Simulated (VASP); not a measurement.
# CaO in VASP: relaxation of the atoms with PBE+D3(BJ)

Aim: the relaxation of the atoms of CaO with PBE+D3(BJ).

Program: VASP 6.6.1. These are calculated values, not measurements. Logs are shortened: lines on timing, memory, paths and dates and some standing lists are left out, and cuts for length are marked.

## Step 1: Starting point

The cell holds a slab with vacuum, 12 atoms: a = 3.387 Å, b = 3.387 Å, c = 25.976 Å, α = 90.00°, β = 90.00°, γ = 90.00°.

The cell was built by a generator and needn't be a form met in nature.

## Step 2: Relaxation of the atoms, PBE+D3(BJ)

INCAR

```
SYSTEM = CaO
  PREC = Accurate
  ENCUT = 520
  EDIFF = 1E-7
  ISMEAR = 0
  SIGMA = 0.03
  LREAL = .FALSE.
  LASPH = .TRUE.
  NELM = 120
  ALGO = Normal
  ISIF = 2
  LWAVE = .FALSE.
  LCHARG = .FALSE.
  LDIPOL = .TRUE.
  IDIPOL = 3
  DIPOL = 0.5 0.5 0.500
  GGA = PE
  IVDW = 12
  IBRION = 2
  NSW = 90
  EDIFFG = -0.01
  KPAR = 4
```

KPOINTS

```
regular mesh
0
G
  8 8 1
  0 0 0
```

POSCAR

```
CaO
1.0
    3.3874091600      0.0000000000      0.0000000000
    0.0000000000      3.3874091600      0.0000000000
    0.0000000000      0.0000000000     25.9763000000
Ca O
6 6
Direct
    0.0000000000      0.0000000000      0.2694764100
    0.5000000000      0.5000000000      0.3616858400
    0.0000000000      0.0000000000      0.4538952800
    0.5000000000      0.5000000000      0.5461047200
    0.0000000000      0.0000000000      0.6383141600
    0.5000000000      0.5000000000      0.7305235900
    0.5000000000      0.5000000000      0.2694764100
    0.0000000000      0.0000000000      0.3616858400
    0.5000000000      0.5000000000      0.4538952800
    0.0000000000      0.0000000000      0.5461047200
    0.5000000000      0.5000000000      0.6383141600
    0.0000000000      0.0000000000      0.7305235900
```

Potentials or basis: VASP PAW PBE potentials, release 64 (Ca_sv, O).

The run is started by

```console
cat potpaw_PBE.64/Ca_sv/POTCAR potpaw_PBE.64/O/POTCAR > POTCAR
mpirun -np 4 vasp_std > vasp.out
```

OUTCAR:

```text
SYSTEM = CaO
   PREC = Accurate
   ENCUT = 520
   EDIFF = 1E-7
   ISMEAR = 0
   LREAL = .FALSE.
   LASPH = .TRUE.
   NELM = 120
   ISIF = 2
   GGA = PE
   IVDW = 12
   IBRION = 2
   NSW = 90
   EDIFFG = -0.01
 IVDW          = 12

 ion  position               nearest neighbor table
   1  0.000  0.000  0.269-   8 2.40   7 2.40   7 2.40   7 2.40   7 2.40
   2  0.500  0.500  0.362-   7 2.40   8 2.40   8 2.40   8 2.40   8 2.40   9 2.40
   3  0.000  0.000  0.454-   9 2.40   9 2.40   9 2.40   9 2.40   8 2.40  10 2.40
   4  0.500  0.500  0.546-  10 2.40  10 2.40  10 2.40  10 2.40  11 2.40   9 2.40
   5  0.000  0.000  0.638-  12 2.40  11 2.40  11 2.40  11 2.40  11 2.40  10 2.40
   6  0.500  0.500  0.731-  11 2.40  12 2.40  12 2.40  12 2.40  12 2.40
   7  0.500  0.500  0.269-   2 2.40   1 2.40   1 2.40   1 2.40   1 2.40
   8  0.000  0.000  0.362-   1 2.40   2 2.40   2 2.40   2 2.40   2 2.40   3 2.40
   9  0.500  0.500  0.454-   3 2.40   3 2.40   3 2.40   3 2.40   2 2.40   4 2.40
  10  0.000  0.000  0.546-   4 2.40   4 2.40   4 2.40   4 2.40   5 2.40   3 2.40
  11  0.500  0.500  0.638-   6 2.40   5 2.40   5 2.40   5 2.40   5 2.40   4 2.40
  12  0.000  0.000  0.731-   5 2.40   6 2.40   6 2.40   6 2.40   6 2.40

  LATTYP: Found a simple tetragonal cell.
 ALAT       =     3.3874091600
 C/A-ratio  =     7.6684860827

  Lattice vectors:

 A1 = (   3.3874091600,   0.0000000000,   0.0000000000)
 A2 = (   0.0000000000,   3.3874091600,   0.0000000000)
 A3 = (   0.0000000000,   0.0000000000,  25.9763000000)

Analysis of symmetry for initial positions (statically):
=====================================================================
 Subroutine PRICEL returns:
 Original cell was already a primitive cell.

 Routine SETGRP: Setting up the symmetry group for a
 simple tetragonal supercell.

 Subroutine GETGRP returns: Found 16 space group operations
 (whereof  8 operations were pure point group operations)
 out of a pool of 16 trial point group operations.

The static configuration has the point symmetry C_4v.
 The point group associated with its full space group is D_4h.

Analysis of symmetry for dynamics (positions and initial velocities):
=====================================================================
 Subroutine PRICEL returns:
 Original cell was already a primitive cell.

 Routine SETGRP: Setting up the symmetry group for a
 simple tetragonal supercell.

 Subroutine GETGRP returns: Found 16 space group operations
 (whereof  8 operations were pure point group operations)
 out of a pool of 16 trial point group operations.
[... 121 lines left out ...]
   TEBEG  =    0.0;   TEEND  =   0.0 temperature during run
   PSTRESS=    0.0 pullay stress
   NELECT =      96.0000    total number of electrons
   NUPDOWN=      -1.0000    fix difference up-down
   EMIN   =  10.00;   EMAX   =-10.00  energy-range for DOS
   EFERMI =   0.00;   METHOD = LEGACY
   ISMEAR =     0;   SIGMA  =   0.03  broadening in eV -4-tet -1-fermi 0-gaus
   EFERMI_NEDOS =   21; number of points for ismear=-14 and -15
   IALGO  =     38    algorithm
   IMIX   =      4    mixing-type and parameters
     AMIX     =   0.40;   BMIX     =  1.00
     AMIX_MAG =   1.60;   BMIX_MAG =  1.00
  volume/ion in A,a.u.               =      24.84       167.62
  Fermi-wavevector in a.u.,A,eV,Ry     =   1.122176  2.120605 17.133536  1.259279
  Thomas-Fermi vector in A             =   2.258835
   LORBIT       =      0    0 simple, 1 ext, 2 COOP (PROOUT), +10 PAW based schemes
   GGA     = PE    functional components
   LHFCALC =     F    Hartree Fock is set to
   AEXX    =    0.0000 exact exchange contribution
   IVDW    =    12    specifies the selected vdW correction
   LEPSILON=     F    determine dielectric tensor
   LRPA    =     F    only Hartree local field effects (RPA)
 conjugate gradient relaxation of ions
 non-spin polarized calculation
 Gauss-broadening in eV      SIGMA  =   0.03
  energy-cutoff  :      520.00
  volume of cell :      298.07
 maximum number of plane-waves:      8080
 NGX is ok and might be reduce to    28
   NGX = 13   NGY = 13   NGZ = 97

--------------------------------------- Ionic step        1  -------------------------------------------

 number of electron      95.9999990 magnetization

 Free energy of the ion-electron system (eV)
  ---------------------------------------------------
  ext. energy  EPLUGINS =         0.00000000
  ---------------------------------------------------
  free energy    TOTEN  =       -75.90805846 eV

  energy without entropy =      -75.90805846  energy(sigma->0) =      -75.90805846

------------------------ aborting loop because EDIFF is reached ----------------------------------------

 Edisp (eV)   -2.76016

 E8    (eV) :    -1.2610
[... 235 lines left out ...]
  FREE ENERGIE OF THE ION-ELECTRON SYSTEM (eV)
  ---------------------------------------------------
  free  energy   TOTEN  =       -78.6752978888 eV

  energy  without entropy=      -78.6752978888  energy(sigma->0) =      -78.67529789

 dipolmoment           0.000000      0.000000      0.000000 electrons x Angstroem

--------------------------------------- Ionic step        6  -------------------------------------------

 number of electron      95.9999991 magnetization

 dipolmoment           0.000000      0.000000     -0.000000 electrons x Angstroem

 Free energy of the ion-electron system (eV)
  ---------------------------------------------------
  ext. energy  EPLUGINS =         0.00000000
  ---------------------------------------------------
  free energy    TOTEN  =       -75.91428357 eV

  energy without entropy =      -75.91428357  energy(sigma->0) =      -75.91428357

 E-fermi :  -0.2150     XC(G=0):  -6.3512

 val. band max:       -0.3979440888   @ k =   0.0000   0.0000   0.0000
 cond. band min:       2.5593808674   @ k =   0.0000   0.0000   0.0000
 fundamental gap:      2.9573249563
 Fermi energy:        -0.2150320256

 k-point     1 :       0.0000    0.0000    0.0000
  band No.  band energies     occupation
      1     -38.4531      2.00000
      2     -38.4531      2.00000
      3     -38.1670      2.00000
      4     -38.1026      2.00000
      5     -37.9912      2.00000
      6     -37.9871      2.00000
[... 889 lines left out ...]
     56       5.9995      0.00000
     57       6.7678      0.00000

------------------------ aborting loop because EDIFF is reached ----------------------------------------

 vacuum level on the upper side and lower side of the slab       (xc-potential included)        -0.005        -0.005

 Edisp (eV)   -2.76107

 E8    (eV) :    -1.2614

  FORCE on cell =-STRESS in cart. coord.  units (eV):
  Direction    XX          YY          ZZ          XY          YZ          ZX
  --------------------------------------------------------------------------------------
  -------------------------------------------------------------------------------------
  Total      -2.41543    -2.41543    -0.30915     0.00000     0.00000     0.00000
  in kB     -12.98350   -12.98350    -1.66177     0.00000     0.00000     0.00000
  external pressure =       -9.21 kB  Pullay stress =        0.00 kB
[... 27 lines left out ...]
  FREE ENERGIE OF THE ION-ELECTRON SYSTEM (eV)
  ---------------------------------------------------
  free  energy   TOTEN  =       -78.6753487774 eV

  energy  without entropy=      -78.6753487774  energy(sigma->0) =      -78.67534878

 reached required accuracy - stopping structural energy minimisation

 vacuum level on the upper side and lower side of the slab         3.647         3.647
```

OSZICAR:

```text
N       E                     dE             d eps       ncg     rms          rms(c)
DAV:   1     0.114564798473E+04    0.11456E+04   -0.49788E+04  1838   0.160E+03
DAV:   2     0.223768617441E+02   -0.11233E+04   -0.11005E+04  2195   0.480E+02
DAV:   3    -0.812311945813E+02   -0.10361E+03   -0.10299E+03  2291   0.134E+02
[... 77 lines left out ...]
DAV:   2    -0.759142881712E+02   -0.48385E-04   -0.60900E-04  1886   0.128E-01    0.136E-02
DAV:   3    -0.759142852740E+02    0.28971E-05   -0.23664E-05  2687   0.212E-02    0.777E-03
DAV:   4    -0.759142831327E+02    0.21413E-05   -0.82300E-06  1959   0.195E-02    0.217E-03
DAV:   5    -0.759142834722E+02   -0.33955E-06   -0.24707E-06  1916   0.725E-03    0.184E-03
DAV:   6    -0.759142835680E+02   -0.95799E-07   -0.32348E-07  1561   0.246E-03
   6 F= -.78675349E+02 E0= -.78675349E+02  d E =-.508886E-04
```

It took 4.4 min on 4 MPI ranks of Intel Xeon 6975P-C (Granite Rapids), shared host; peak memory 0.54 GiB.

What came out:

| Quantity | Value |
| --- | --- |
| Free energy | -78.6753 eV |
| Energy gained by relaxing | 0.6 meV/atom |
| Ionic steps | 6 |
| Largest force after relaxing | 0.009 eV/Å |
| Band gap on the k mesh | 2.96 eV, direct |
| Dispersion energy per atom | -0.230 eV |

Forces in eV/Å, atoms in the order of the input:
```
Ca   0.000  0.000  0.002
Ca   0.000  0.000  0.004
Ca   0.000  0.000 -0.001
Ca   0.000  0.000  0.001
Ca   0.000  0.000 -0.004
Ca   0.000  0.000 -0.002
O    0.000  0.000  0.003
O    0.000  0.000  0.004
O    0.000  0.000 -0.009
O    0.000  0.000  0.009
O    0.000  0.000 -0.004
O    0.000  0.000 -0.003
```

Step by step:
```csv
step,energy change (eV),largest force (eV/Å),pressure (GPa)
1,0.0000,0.1550,-1.02
2,-0.0038,0.0964,-1.00
3,-0.0065,0.0641,-0.96
4,-0.0071,0.0172,-0.93
5,-0.0071,0.0175,-0.93
6,-0.0071,0.0089,-0.92
```

Final structure:
```yaml
crystal:
  lattice:
    - [3.38741, 0.00000, 0.00000]
    - [0.00000, 3.38741, 0.00000]
    - [0.00000, 0.00000, 25.97630]
  atoms:
    - { symbol: Ca, position: [0.00000, 0.00000, 0.26969] }
    - { symbol: Ca, position: [0.50000, 0.50000, 0.36127] }
    - { symbol: Ca, position: [0.00000, 0.00000, 0.45377] }
    - { symbol: Ca, position: [0.50000, 0.50000, 0.54623] }
    - { symbol: Ca, position: [0.00000, 0.00000, 0.63873] }
    - { symbol: Ca, position: [0.50000, 0.50000, 0.73031] }
    - { symbol: O, position: [0.50000, 0.50000, 0.27031] }
    - { symbol: O, position: [0.00000, 0.00000, 0.36085] }
    - { symbol: O, position: [0.50000, 0.50000, 0.45396] }
    - { symbol: O, position: [0.00000, 0.00000, 0.54604] }
    - { symbol: O, position: [0.50000, 0.50000, 0.63915] }
    - { symbol: O, position: [0.00000, 0.00000, 0.72969] }
```

As with any semilocal functional, this PBE gap is likely too small.
